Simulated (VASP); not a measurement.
# SrCl₂: G0W0, by functional

SrCl₂, Fm-3m (no. 225), 3 atoms in the cell.

| Functional | Quasiparticle gap on the mesh (eV) | Gap of the starting point on the mesh (eV) | Quasiparticle gap at the zone centre (eV) | Starting gap at the zone centre (eV) | Correction of the gap between the band edges on the mesh (eV) | Time (s) |
|---|---|---|---|---|---|---|
| LDA | 7.20 | 4.88 | 7.60 | 5.23 | 2.32 | 12 |
| PBE | 7.35 | 5.33 | 7.75 | 5.67 | 2.02 | 15 |
| PBEsol | 7.31 | 5.13 | 7.70 | 5.47 | 2.17 | 15 |
| r2SCAN | 7.70 | 5.97 | 8.09 | 6.32 | 1.73 | 31 |
| HSE06 | 7.97 | 6.67 | 8.37 | 7.03 | 1.30 | 98 |
| PBE0 | 8.31 | 7.43 | 8.72 | 7.80 | 0.88 | 59 |
| RPBE | 7.49 | 5.67 | 7.89 | 6.00 | 1.82 | 14 |
| HF | 10.11 | 13.75 | 10.55 | 14.20 | -3.64 | 57 |

Limits: the gaps are those between levels on the mesh, so a band edge that lies off it isn't seen.

## Input of the first row

INCAR.step1:
```
ALGO = Normal ; EDIFF = 1E-8
ENCUT = 300 ; GGA = CA
ISMEAR = 0 ; LASPH = T
LCHARG = F ; LREAL = F
LWAVE = T ; NELM = 150
PREC = Accurate ; SIGMA = 0.05
```

INCAR.step2, as INCAR.step1 but for:
```
- ALGO = Normal
- NELM = 150
+ ALGO = Exact
+ ISTART = 1
+ LOPTICS = T
+ NBANDS = 204
+ NELM = 1
```

INCAR.step3:
```
ALGO = EVGW0 ; ENCUT = 300
ENCUTGW = 100 ; GGA = CA
ISMEAR = 0 ; ISTART = 1
LASPH = T ; LCHARG = F
LREAL = F ; LWAVE = F
NBANDS = 204 ; NBANDSGW = 16
NELMGW = 1 ; NOMEGA = 96
OMEGAMAX = 30 ; PREC = Accurate
PRECFOCK = Fast ; SIGMA = 0.05
```

KPOINTS:
```
k-points
0
Gamma
  2 2 2
```

POSCAR:
```
SrCl2
1.0
    0.0000000000      3.4883500000      3.4883500000
    3.4883500000      0.0000000000      3.4883500000
    3.4883500000      3.4883500000      0.0000000000
Sr Cl
1 2
Direct
    0.0000000000      0.0000000000      0.0000000000
    0.7500000000      0.7500000000      0.7500000000
    0.2500000000      0.2500000000      0.2500000000
```

Commands (each step's output is kept before the next begins):
```
cat potpaw_LDA.64/Sr_sv_GW/POTCAR potpaw_LDA.64/Cl_GW/POTCAR > POTCAR
cp INCAR.step1 INCAR
mpirun -np 4 vasp_std > vasp.out
cp INCAR.step2 INCAR
mpirun -np 4 vasp_std > vasp.out
cp INCAR.step3 INCAR
mpirun -np 4 vasp_std > vasp.out
```

Changes of row 7 against the first:
```
(all steps)
- GGA = CA
+ GGA = RP
- cat potpaw_LDA.64/Sr_sv_GW/POTCAR potpaw_LDA.64/Cl_GW/POTCAR > POTCAR
+ cat potpaw_PBE.64/Sr_sv_GW/POTCAR potpaw_PBE.64/Cl_GW/POTCAR > POTCAR
```

VASP 6.6.1 took 12 s on 4 cores (Intel Xeon Platinum 8488C (Sapphire Rapids)), a shared host.
